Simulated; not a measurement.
**LaSe (rocksalt): a single-point run**

Aim: a sound single-point run of LaSe (rocksalt). The structure is shown as the input types it.

Method: Kohn-Sham DFT, with the functional, basis and potentials that each input names (as first typed).

2 further runs of the same task are left out: 2 set aside as unsound or not needed.

### 1 The structure to begin with

Symmetry: Fm-3m, No. 225, cubic system. Conventional cell: a = 6.106 Å, b = 6.106 Å, c = 6.106 Å, α = 90.00°, β = 90.00°, γ = 90.00°. Around La (site symmetry m-3m) lie 6 Se at 3.05 Å. Around Se (site symmetry m-3m) lie 6 La at 3.05 Å.

As a file:

```
CELL_PARAMETERS angstrom
0.00000 3.05295 3.05295
3.05295 0.00000 3.05295
3.05295 3.05295 0.00000
ATOMIC_POSITIONS crystal
La 0.50000 0.50000 0.50000
Se 0.00000 0.00000 0.00000
```

### 2 The calculation

File input.yaml:

```yaml
crystal:
  lattice:
    - [0.0, 3.0529515194, 3.0529515194]
    - [3.0529515194, 0.0, 3.0529515194]
    - [3.0529515194, 3.0529515194, 0.0]
  atoms:
    - { symbol: La, position: [0.5, 0.5, 0.5] }
    - { symbol: Se, position: [0.0, 0.0, 0.0] }
basis:
  ecutwfc: 420
  ecutrho_ratio: 4
kpoints:
  mp_grid: { grid: [10, 10, 10] }
hamiltonian:
  xc: pbe
  hubbard: { sites: [{ species: La, l: f, u_eff: 40.0 }] }
scf:
  occupations: { method: gaussian, width: 0.05 }
  max_iter: 80
output:
  forces: true
  stress: true
magnetization:
  noncollinear: true
  spin_orbit: true
```

Started as:

```sh
dft run input.yaml --threads 4 --pin off --max-ram 8192MiB --backend cpu --events-out ev --progress --plain --runs-dir out
```

Q: Will this input give a usable result? If not, why, and what should change?

This run ends as converged, with warnings (filled band counts differ across k points). Convergence says nothing about whether the input makes sense.

The suspect setting: hamiltonian.hubbard.sites is [{species: La, l: f, u_eff: 40.0}]. The Hubbard parameter is far from any physical value.

Run again and compare: delete hamiltonian.hubbard.sites.

One of the runs behind this, the PBE single point with spin-orbit coupling (2 atoms in its input), needed 12 s of wall time on 4 threads of AMD EPYC (Zen 3), with a peak memory of 0.71 GiB. The host was shared, so the time is rough. The program was a development build.
